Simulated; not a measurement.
## One crystal, many levels of theory: In3GaP4 (quasi-random alloy, started on the GaP lattice) (P1)

Aim: the gap of In3GaP4 (quasi-random alloy, started on the GaP lattice) (P1) at several levels of theory on one structure, with the time that each takes.

Calculated with an electronic-structure code; density functionals, hybrids and G0W0, plane waves, PAW.

**1. Starting point**

The cell holds 32 atoms: 4 Ga, 12 In and 16 P. Cell: a = 9.898 Å, b = 9.901 Å, c = 9.893 Å, α = 109.5°, β = 109.5°, γ = 109.5°. It derives from GaP.

The structure was relaxed with LDA. The runs that relaxed it are not among those shown. The default PAW set here is soft_2. Its files were made with PBE.

**2. LDA on the 4×4×4 mesh**

Levels along a band path and on the mesh show where this functional puts the band edges.

This step: DFT, LDA, plane waves, PAW.

The input, input.yaml:

```yaml
crystal:
  lattice:
    - [-5.7157253596, 5.714119744, -5.7140078984]
    - [5.7178479516, 5.7163494784, 5.7141150407]
    - [5.7116550362, -5.7142268864, -5.7100447173]
  atoms:
    - { symbol: Ga, position: [0.0062605256, -0.0003827223, 0.0016119557] }
    - { symbol: In, position: [0.2475405168, 0.4953287688, 0.2481162535] }
    - { symbol: In, position: [0.4929097767, 0.0002785294, 0.4976180423] }
    - { symbol: In, position: [0.7524999517, 0.5043380545, 0.7522465831] }
    - { symbol: In, position: [0.747904229, 0.2502833834, 0.0026884215] }
    - { symbol: Ga, position: [0.0033113129, 0.7549409378, 0.2519456278] }
    - { symbol: In, position: [0.2479357613, 0.241514029, 0.493241913] }
    - { symbol: In, position: [0.5025710527, 0.7549647822, 0.7528052348] }
    - { symbol: In, position: [0.5029770067, 0.495682782, 0.0026947319] }
    - { symbol: In, position: [0.752318647, 4.07616e-05, 0.2476798655] }
    - { symbol: In, position: [-0.0029368916, 0.5046604498, 0.4975124692] }
    - { symbol: Ga, position: [0.2482105254, 0.0010991294, 0.7513787828] }
    - { symbol: In, position: [0.2475790953, 0.7584510292, 0.0017646202] }
    - { symbol: Ga, position: [0.4933099335, 0.2462363188, 0.2433477134] }
    - { symbol: In, position: [0.7567233559, 0.7499244696, 0.5020830441] }
    - { symbol: In, position: [0.0018808696, 0.2446160743, 0.7523275803] }
    - { symbol: P, position: [-0.00391667, 0.2332733846, 0.0012711274] }
    - { symbol: P, position: [0.2359467667, 0.7466537607, 0.2475467035] }
    - { symbol: P, position: [0.5020533929, 0.2529518826, 0.4868609721] }
    - { symbol: P, position: [0.76550547, 0.7659843909, 0.7639381637] }
    - { symbol: P, position: [0.7664203475, 0.5138906057, 0.0149581098] }
    - { symbol: P, position: [-0.0003356906, -0.0134141436, 0.2344040139] }
    - { symbol: P, position: [0.2491434801, 0.4976657437, 0.5016941961] }
    - { symbol: P, position: [0.4861097048, 0.0030803127, 0.7509972971] }
    - { symbol: P, position: [0.4962308885, 0.7465210875, 0.0008767851] }
    - { symbol: P, position: [0.7350821813, 0.2495840295, 0.2508008487] }
    - { symbol: P, position: [0.0155426831, 0.7667101155, 0.5005053025] }
    - { symbol: P, position: [0.2524553574, 0.2373518121, 0.7479773156] }
    - { symbol: P, position: [0.2489612181, 0.0128211133, -0.0027440568] }
    - { symbol: P, position: [0.5019824434, 0.4893875507, 0.2538494849] }
    - { symbol: P, position: [0.7456223037, -0.0032061036, 0.4975818753] }
    - { symbol: P, position: [0.0022004545, 0.4987676802, 0.7504190218] }
kpoints:
  mp_grid: { grid: [4, 4, 4] }
  band_path:
    path:
      - [[0.0, 0.0, 0.0], [0.5, 0.0, 0.0]]
      - [[0.0, 0.5, 0.0], [0.0, 0.0, 0.0], [0.0, 0.0, 0.5]]
      - [[0.5, 0.5, 0.5], [0.0, 0.0, 0.0]]
    npoints: 10
hamiltonian:
  xc: lda
scf:
  occupations: { method: fermi_dirac, width: 0.02 }
  n_extra_bands: 14
output:
  eigenvalues: true
  write_density: true
  write_potential: true
  elf: true
  volumetric_format: npy
```

Started as:

```
$ dft run input.yaml --threads 3 --pin off --max-ram 92160MiB --backend cuda --events-out ev --progress --plain --runs-dir out --devices 1 --max-vram 13GiB  # rebuilt from the run's record
```

Numbers of over 12 decimals in the logs are rounded to 6 here.

The program printed:

```text
scf.n_extra_bands = 14 over 144 filled bands (N_el = 288.0): the run solves 158 bands
GPUs: using 1 of 1 available (devices: 1).
Engine: dft, x86_64-unknown-linux-gnu
Pseudopotentials: kind: paw
Pseudopotential: Ga, paw, valence charge 13, recommended cutoff 420 eV (normal), Ga.paw
Pseudopotential: In, paw, valence charge 13, recommended cutoff 420 eV (normal), In.paw
Pseudopotential: P, paw, valence charge 5, recommended cutoff 420 eV (normal), P.paw
Functional definition: SPW92
  exchange = slater_x
  correlation = pw_c
GPU FFT provider: cuFFT
GPU libraries: cuBLAS 13.8.2, cuFFT 12.4.0, cuSOLVER 12.3.4
Crystal: 32 atoms, lattice volume = 746.245 Å³
Basis set: ecut = 420 eV, 14627 PW (Γ)
Bands: 158, of which v1, the nominal top of the filled ones, is band 144 counted from 1 (143 counted from 0)
Symmetry: 1 space group operations
Space group: P1 (ITA 1), of the structure as read, at distance tolerance 9.1e-5 Å
k-points: 36 of 64 (time reversal used)
Non-local potential: Ga, projectors of the file, l = 0: 2, l = 1: 2, l = 2: 3, l = 3: 1
Non-local potential: In, projectors of the file, l = 0: 2, l = 1: 2, l = 2: 2, l = 3: 2
Non-local potential: P, projectors of the file, l = 0: 2, l = 1: 2, l = 2: 2
PAW form: soft (Blöchl's): semilocal exchange-correlation on the pseudo side does not see the compensation charge
PAW frozen core: Ga, regenerated for the run's functional, and the local potential with it (the file was generated under x = pbe(κ = 0.804, μ = 0.219515), c = pbe(β = 0.066725))
PAW frozen core: In, regenerated for the run's functional, and the local potential with it (the file was generated under x = pbe(κ = 0.804, μ = 0.219515), c = pbe(β = 0.066725))
PAW frozen core: P, regenerated for the run's functional, and the local potential with it (the file was generated under x = pbe(κ = 0.804, μ = 0.219515), c = pbe(β = 0.066725))
PAW one-centre angular grid: Ga, 590 points (default); XC on 64 Gauss nodes
PAW one-centre angular grid: In, 590 points (default); XC on 64 Gauss nodes
PAW one-centre angular grid: P, 110 points (default); XC on 64 Gauss nodes
Initial density: superposition of atomic densities (neutral atoms: chi_scale 0, normalization atom), corrected by the library's trained network
Initial wavefunctions: pseudopotential atomic-orbital guess
GPU buffer pool allocated for 373248 grid points (all kernels)
GPU transforms: local potential and band sums: pruned to the plane-wave sphere, on 72×72×72
Functional: x = slater, c = lda
SCF iter   1: F=—  HF=-91937.462393 eV  |F-HF|=—  |Δ(HF+E_count)|=         —  Δρ=8.01e-3  dr2=4.63e-1  ethr=1.77e-3  ⟨swp⟩=8.9  Hψ=27898  notcnv=0  defer=2
preconditioner: auto → Resta (q_TF=auto, 2.328 Å⁻¹)  ε∞=4.4  [insulator: Δε(μ)=0.722 eV  Ē_g=12.516 eV  σ=0.020 eV  W_gap=1.00  n_scr=140 (ndim 8)  ℏωp=23.1 eV  f_vac=0.013  D(μ)=0.00/eV (n_scr^D=0)  ε∞_Penn≈4.4]
SCF iter   2: F=—  HF=-91937.321793 eV  |F-HF|=—  |Δ(HF+E_count)|=   1.41e-1  Δρ=3.63e-3  dr2=9.72e-2  ethr=1.61e-4  ⟨swp⟩=2.1  Hψ=8725  notcnv=0  defer=281
SCF iter   3: F=—  HF=-91937.294146 eV  |F-HF|=—  |Δ(HF+E_count)|=   2.76e-2  Δρ=6.81e-4  dr2=3.29e-3  ethr=3.37e-5  ⟨swp⟩=3.8  Hψ=12445  notcnv=0  defer=281
SCF iter   4: F=—  HF=-91937.294966 eV  |F-HF|=—  |Δ(HF+E_count)|=   8.20e-4  Δρ=3.79e-4  dr2=9.55e-4  ethr=1.14e-6  ⟨swp⟩=2.0  Hψ=10678  notcnv=0  defer=281
SCF iter   5: F=—  HF=-91937.293042 eV  |F-HF|=—  |Δ(HF+E_count)|=   1.92e-3  Δρ=1.00e-4  dr2=1.01e-4  ethr=3.32e-7  ⟨swp⟩=2.0  Hψ=10570  notcnv=0  defer=281
SCF iter   6: F=—  HF=-91937.292331 eV  |F-HF|=—  |Δ(HF+E_count)|=   7.11e-4  Δρ=3.05e-5  dr2=9.26e-6  ethr=3.52e-8  ⟨swp⟩=2.0  Hψ=6664  notcnv=0  defer=281
SCF iter   7: F=—  HF=-91937.293392 eV  |F-HF|=—  |Δ(HF+E_count)|=   1.06e-3  Δρ=8.47e-6  dr2=5.11e-7  ethr=3.22e-9  ⟨swp⟩=3.0  Hψ=12431  notcnv=0  defer=281
SCF iter   8: F=-91937.293392 eV  HF=-91937.293392 eV  |F-HF|=2.20e-8  |Δ(HF+E_count)|=   8.04e-8  Δρ=1.81e-6  dr2=5.07e-8  ethr=3.47e-11  ⟨swp⟩=10.6  Hψ=22364  notcnv=0
SCF 1 converged in 8 iterations: F = -91937.293392 eV  dr2 = 5.07e-8
[...]
device memory: the entry about to start is reckoned to put 7.4 GiB on a device that reports 45.3 GiB free (of which the cap on the GPU budget leaves the run 13.0 GiB)
NSCF: frozen V_eff on 43 k-points
SCF converged after 8 iterations
Free energy (F): -91937.293392 eV
Harris-Foulkes:  -91937.293392 eV  (|F-HF|=2.20e-8)
Internal energy: -91937.293392 eV  (E = F + TS)
E sigma→0 (E₀):  -91937.293392 eV
Fermi energy:    7.513946 eV
--- Per-component energies (eV) ---
  E_band       = -863.275689
  E_kinetic    = 4530.283998
  E_local      = -25545.052862  (includes V_loc(G=0)·N_el)
  E_nonlocal   = 6718.129071
  E_hartree    = 10651.854526
  E_xc         = -3817.664012
  E_vxc        = -2423.746712  (∫ρ·V_xc dr)
  E_paw        = -64488.850583  (= ΣΔE_a)
  E_vpaw       = -5446.594263  (= ΣTr[D̂ρ^β])
  E_aug_tail   = -0.000102  (compensation charges beyond the density's cutoff)
  E_ewald      = -19998.199408
  E_core_change = 12.205980  (= ΣΔE_core)
  E_smearing   = -0.000000  (= −TS)
  E_closure    = 0.000000  (closes the sum)
  Σ components = -91937.293392   (vs F -91937.293392, Δ=0.00e0)
--- Band table (eV; the first three rows and the last of 36) ---
  k-point 0: bands = [... 140 lower, 6.1877, 7.0824, 7.0986, 7.1167, 7.8977, 8.5735, 8.5994, 8.6220, ... 10 higher]
  k-point 1: bands = [... 140 lower, 6.2240, 6.4790, 6.7591, 7.0415, 8.7333, 8.8754, 8.8976, 8.9510, ... 10 higher]
  k-point 2: bands = [... 140 lower, 5.9737, 5.9914, 6.7809, 6.8906, 9.0609, 9.1884, 9.2880, 9.4439, ... 10 higher]
  k-point 35: bands = [... 140 lower, 6.1262, 6.1384, 6.1550, 6.1933, 8.3232, 8.4377, 8.4662, 8.6088, ... 10 higher]
```

It took 19 s on 1 × NVIDIA H100 80GB HBM3 (shared by 6 runs) with 3 threads of AMD EPYC 7R13 (Zen 3), shared host; peak memory 2.4 GiB.

Numbers from this step:

```
filled bands         : 144
gap                  : 0.7810 eV
valence top at       : Γ
conduction bottom at : Γ
least direct gap     : 0.7810 eV
```

Over mesh and path the gap is 0.781 eV, in a supercell, where edges may be folded.

**3. LDA+SOC on the 4×4×4 mesh**

This run has two-component orbitals with spin-orbit coupling.

This step: DFT, LDA with spin-orbit coupling, plane waves, PAW.

input.yaml, as its differences from that of step 2:

```diff
@@ -42,6 +42,8 @@
     path:
-      - [[0.0, 0.0, 0.0], [0.5, 0.0, 0.0]]
-      - [[0.0, 0.5, 0.0], [0.0, 0.0, 0.0], [0.0, 0.0, 0.5]]
-      - [[0.5, 0.5, 0.5], [0.0, 0.0, 0.0]]
-    npoints: 10
+      - [0.0, 0.0, 0.0]
+      - [0.5, 0.0, 0.0]
+      - [0.0, 0.5, 0.0]
+      - [0.0, 0.0, 0.5]
+      - [0.5, 0.5, 0.5]
+    npoints: 1
 hamiltonian:
@@ -50,3 +52,6 @@
   occupations: { method: fermi_dirac, width: 0.02 }
-  n_extra_bands: 14
+  n_extra_bands: 28
+magnetization:
+  noncollinear: true
+  spin_orbit: true
 output:
```

The program printed:

```text
[...]
GPUs: using 1 of 1 available (devices: 1).
[...]
non-collinear run that drives no moment, with spin-orbit: no starting moment large enough to seed its density (crystal.atoms[].spin), no starting occupations that ask for one, no magnetisation constraint and no magnetic field, so the semilocal B_xc is pinned to zero
GPU FFT provider: cuFFT
GPU libraries: cuBLAS 13.8.2, cuFFT 12.4.0, cuSOLVER 12.3.4
Crystal: 32 atoms, lattice volume = 746.245 Å³
Basis set: ecut = 420 eV, 14627 PW (Γ)
Bands: 316, of which v1, the nominal top of the filled ones, is band 288 counted from 1 (287 counted from 0)
Symmetry: 1 space group operations + 1 with time reversal
[...]
k-points: 36 of 64 (time reversal used)
Projection manifold: j_resolved (fully-relativistic pseudo-atomic orbitals)
[...]
GPU buffer pool allocated for 373248 grid points (all kernels)
[...]
site 7: m = (+0.0000, +0.0000, +0.0000) μB, |m| = 0.0000 μB  (R = 1.03 Å)
[...]
site 28: m = (+0.0000, +0.0000, +0.0000) μB, |m| = 0.0000 μB  (R = 0.98 Å)
  site 29: m = (+0.0000, +0.0000, +0.0000) μB, |m| = 0.0000 μB  (R = 0.97 Å)
  site 30: m = (+0.0000, +0.0000, +0.0000) μB, |m| = 0.0000 μB  (R = 1.03 Å)
  site 31: m = (+0.0000, +0.0000, +0.0000) μB, |m| = 0.0000 μB  (R = 1.03 Å)
Free energy (F): -91959.787701 eV
[...]
Internal energy: -91959.787701 eV  (E = F + TS)
E sigma→0 (E₀):  -91959.787701 eV
Fermi energy:    7.524156 eV
[...]
--- Band table (eV; the first three rows and the last of 36) ---
  k-point 0: bands = [... 284 lower, 7.1220, 7.1220, 7.1416, 7.1416, 7.8986, 7.8986, 8.5710, 8.5710, ... 24 higher]
  k-point 1: bands = [... 284 lower, 6.7177, 6.7826, 7.0366, 7.0490, 8.7233, 8.7399, 8.8677, 8.8741, ... 24 higher]
  k-point 2: bands = [... 284 lower, 6.7786, 6.7786, 6.8889, 6.8889, 9.0595, 9.0595, 9.1853, 9.1853, ... 24 higher]
  k-point 35: bands = [... 284 lower, 6.1938, 6.1938, 6.2161, 6.2161, 8.3222, 8.3222, 8.4374, 8.4374, ... 24 higher]
[key lines of the parts left out:]
SCF converged after 9 iterations
Magnetization: |M| = 0.0000 μB,  M = (+0.0000, +0.0000, +0.0000) μB
```

Wall time 44 s (1 × NVIDIA H100 80GB HBM3 (shared by 6 runs) with 3 threads); peak memory 7 GiB.

Numbers from this step:

```yaml
gap: 0.7570 eV
valence_top_at: Γ
conduction_bottom_at: Γ
least_direct_gap: 0.7570 eV
```

Over mesh and listed points the gap is 0.757 eV, in a supercell, where edges may be folded. LDA+SOC against LDA: 0.757 − 0.781 = −0.024 eV, with the same mesh, set of files (read in its fully relativistic form for the spin-orbit run) and cutoff, and both edges at the same k points. The spin-orbit run sees mesh and listed points alone, so its gap is an upper bound: the coupling can move an edge off these points, the more so as this crystal has no centre of inversion, and the change over the zone, its sign included where it is small, is not known.

**4. HSE06 on the 2×2×2 mesh**

HSE06 mixes in a quarter of exact exchange at short range.

This step: DFT, HSE06, plane waves, PAW.

input.yaml, as its differences from that of step 3:

```diff
@@ -39,3 +39,3 @@
 kpoints:
-  mp_grid: { grid: [4, 4, 4] }
+  mp_grid: { grid: [2, 2, 2] }
   band_path:
@@ -49,14 +49,7 @@
 hamiltonian:
-  xc: lda
+  xc: hse06
 scf:
-  occupations: { method: fermi_dirac, width: 0.02 }
-  n_extra_bands: 28
-magnetization:
-  noncollinear: true
-  spin_orbit: true
+  occupations: { method: fixed }
+  n_extra_bands: 14
 output:
   eigenvalues: true
-  write_density: true
-  write_potential: true
-  elf: true
-  volumetric_format: npy
```

The program printed:

```text
[...]
GPUs: using 1 of 1 available (devices: 1).
[...]
davidson cushion auto → on  (no smearing: the cushion is to keep the highest requested band from converging to the state above it; pin scf.eigensolver.cushion to override)
[...]
GPU FFT provider: cuFFT
GPU libraries: cuBLAS 13.8.2, cuFFT 12.4.0, cuSOLVER 12.3.4
Crystal: 32 atoms, lattice volume = 746.245 Å³
Basis set: ecut = 420 eV, 14627 PW (Γ)
[...]
Fermi energy:    6.947656 eV
[...]
--- Band table (eV; the first three rows and the last of 8) ---
  k-point 0: bands = [... 140 lower, 5.9563, 6.9143, 6.9299, 6.9477, 8.7859, 9.1706, 9.1945, 9.2189, ... 10 higher]
  k-point 1: bands = [... 140 lower, 5.7334, 5.7664, 6.5924, 6.7092, 9.7464, 9.9230, 9.9982, 10.2580, ... 10 higher]
  k-point 2: bands = [... 140 lower, 5.7680, 5.7772, 6.5672, 6.7390, 9.7358, 10.0447, 10.1886, 10.2276, ... 10 higher]
  k-point 7: bands = [... 140 lower, 5.8865, 5.8994, 5.9166, 5.9566, 9.0981, 9.2242, 9.2547, 9.4143, ... 10 higher]
[key lines of the parts left out:]
Free energy (F): -94463.826460 eV
```

The job ended after 2.3 min (1 × NVIDIA H100 80GB HBM3 (shared by 6 runs) with 3 threads; peak memory 2.8 GiB; 4.8 min of CPU time).

Numbers from this step:

- gap: 1.838 eV
- valence top at: Γ
- conduction bottom at: Γ
- least direct gap: 1.838 eV
- exact-exchange fraction: 0.25

Over mesh and listed points the gap is 1.838 eV, in a supercell, where edges may be folded. HSE06 against LDA: 1.838 − 0.781 = +1.057 eV. The runs also differ in mesh (4×4×4 and 2×2×2), so how much of this comes from the functional alone is not known.

(Continued in part 2 of 2.)

[Paths, hosts, dates, memory and timing lines, banners, echoed tables and standing remarks are left out of the program output.]

[Logs are printed without paths, hosts, clocks, repeated set-up lines and the standing remarks that a program may print on its own settings, such as how far it seeks lower states.]

[Runs of the session that timed out or met a known fault of the program may be left out.]

[Cells called generated may have been cut or substituted from an entry of the Crystallography Open Database or the Materials Project.]

[Hosts, paths, dates, database ids (printed as entryN), source tags and the programs' standing remarks are cut or masked in the printed files.]

[Where an RPA ε∞ is given, it is that of the G0W0 mesh and is not shown converged in it. Names of k-points follow the symmetry that the program found, which can be lower than the space group named. Band edges on a path are those of the sampled points; other points can move an edge, and change direct to indirect where valleys lie close.]

[Hybrid gaps are those of their k-mesh and are not shown converged in it.]
